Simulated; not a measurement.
The calculation used DFT PBE, scalar-relativistic, plane waves, PAW. All cells share a 420 eV cutoff and Γ-centred k meshes spaced at most about 0.3 Å⁻¹ (2π included). No spin polarisation in the final relaxations.

Temperature and zero-point effects are left out.

Compare these two cells of BeZn₃Se₄, each relaxed at this level.

A.

```
Be Zn Se
1.0
     3.94874    0.00000    0.00000
    -1.97437    3.41971    0.00000
     0.00000    0.00000   13.03797
Be Zn Se
1 3 4
Direct
  0.33333 0.66667 0.00121
  0.33333 0.66667 0.50085
  0.66667 0.33333 0.24255
  0.66667 0.33333 0.75972
  0.33333 0.66667 0.17339
  0.33333 0.66667 0.69040
  0.66667 0.33333 0.43195
  0.66667 0.33333 0.94994
```

B.

```
Be Zn Se
1.0
    -2.79715    2.79715    5.57649
     2.79715   -2.79715    5.57649
     2.79715    2.79715   -5.57649
Be Zn Se
1 3 4
Direct
  0.00000 0.00000 0.00000
  0.75000 0.25000 0.50000
  0.50000 0.50000 0.00000
  0.25000 0.75000 0.50000
  0.88504 0.35089 0.00000
  0.64911 0.64911 0.53415
  0.35089 0.88504 0.00000
  0.11496 0.11496 0.46585
```

Question: Which would you expect to be lower, and how large is the difference?

Answer: B is lower, by 29 meV/atom. A has Be and Zn ordered on wurtzite sites, space group P3m1 (No. 156), 22.0 Å³/atom and a gap of 1.59 eV on its mesh; B has Be and Zn ordered on zinc blende sites, space group I-42m (No. 121), 21.8 Å³/atom and a gap of 1.74 eV. Counting Se atoms around Be and Zn (those within 1.25 times the shortest such distance or 1.15 times the sum of covalent radii, 1.27 where that leaves under three), A and B both have Be 4, Zn 4. Both come from invented guesses.

Kohn–Sham gaps at this level usually fall short of measured ones. With atoms moved at random, I-42m came back. Other cells relaxed within their symmetry can be saddle points.

B lies 29 meV/atom below A although both keep Be and Zn fourfold coordinated, so the preference comes from how the tetrahedra are arranged rather than from the number of bonds. The likely main cause is size mismatch. Be–Se bonds are naturally much shorter than Zn–Se bonds, and in A all the Be sits in one basal layer that must share its in-plane lattice with the Zn layers, which stretches three of the four Be–Se bonds. In B the Be atoms are dispersed and every Se has one Be and three Zn neighbours, so Se can shift towards Be and shorten all four bonds equally. A also has uneven Se surroundings, some of them free of Be.

The smaller gap of A probably reflects this layering too, since wurtzite stacking alone usually widens the gap of such selenides slightly. Because stacking and cation order change together, the energy difference is no measure of a zinc blende preference as such; a wurtzite cell with dispersed Be could lie much closer to B.

Of two of the runs behind this (PBE cell relaxation; inputs of 8 atoms), the shorter needed 3.1 min of wall time and the longer 4.7 min, on one thread of AMD EPYC (Zen 3). Launch command: `dft run input.yaml --threads 1 --pin off --max-ram 2560MiB --backend cpu --events-out ev --progress --plain --runs-dir out`. The hosts were shared, so the times are rough. The program was a development build.
